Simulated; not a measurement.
A crystal relaxed with r2SCAN in a PAW code has space group R-3m:H (No. 166) and a = 2.859 Å, c = 17.663 Å.

```csv
atom,site,x,y,z
Ag,3a,0.0000,0.0000,0.0000
Al,3b,0.6667,0.3333,0.8333
Xx,6c,0.3333,0.6667,0.8886
```

r2SCAN gives an indirect gap of 1.40 eV, from k = (-0.010, 0.193, -0.203) to Γ; the least direct gap is 2.44 eV at Γ. HSE06 gives an indirect gap of 2.35 eV, from k = (-0.010, 0.193, -0.203) to Γ; the least direct gap is 3.38 eV at Γ. With PBE the valence top lies at Γ–S₀ (0.59 of the way from Γ) and the conduction bottom at Γ, 0.94 eV higher; the smallest vertical gap, at Γ, is 1.95 eV. Meshes: r2SCAN 10×10×10, HSE06 8×8×8, PBE 10×10×10.

Problem. Which element is Xx?
A. Se
B. O
C. S
D. Te

Solution. B. Xx is O: AgAlO2, ordered on the rocksalt lattice (R-3m) with 4 atoms a cell. Around Ag lie 6 O at 2.57 Å; around Al lie 6 O at 1.92 Å; around O lie 3 Al at 1.92 Å and 3 Ag at 2.57 Å.

All values are calculated for a non-magnetic cell, which may be hypothetical.

Spin-orbit coupling is left out.

Where an edge lies off the special points, it is a point of the mesh or the k point where a search put PBE's edge or least direct gap, reused for the other functionals, whose own edges may lie a little apart.

Coordinates of k points refer to the reciprocal vectors of the primitive cell of the runs.

Time and hardware: 7 timed runs behind this (inputs of 4 atoms) took 6.2 s to 8.9 min of wall time each (median 76 s), on 2 threads of Arm Neoverse N1. For example: PBE band structure, 8.6 s; r2SCAN single point, 17 s; r2SCAN relaxation, 76 s; PBE relaxation, 79 s; HSE06 single point, 8.9 min. The times give a sense of scale, and aren't a controlled comparison. The hosts were shared, so the times are rough. The program was a development build.
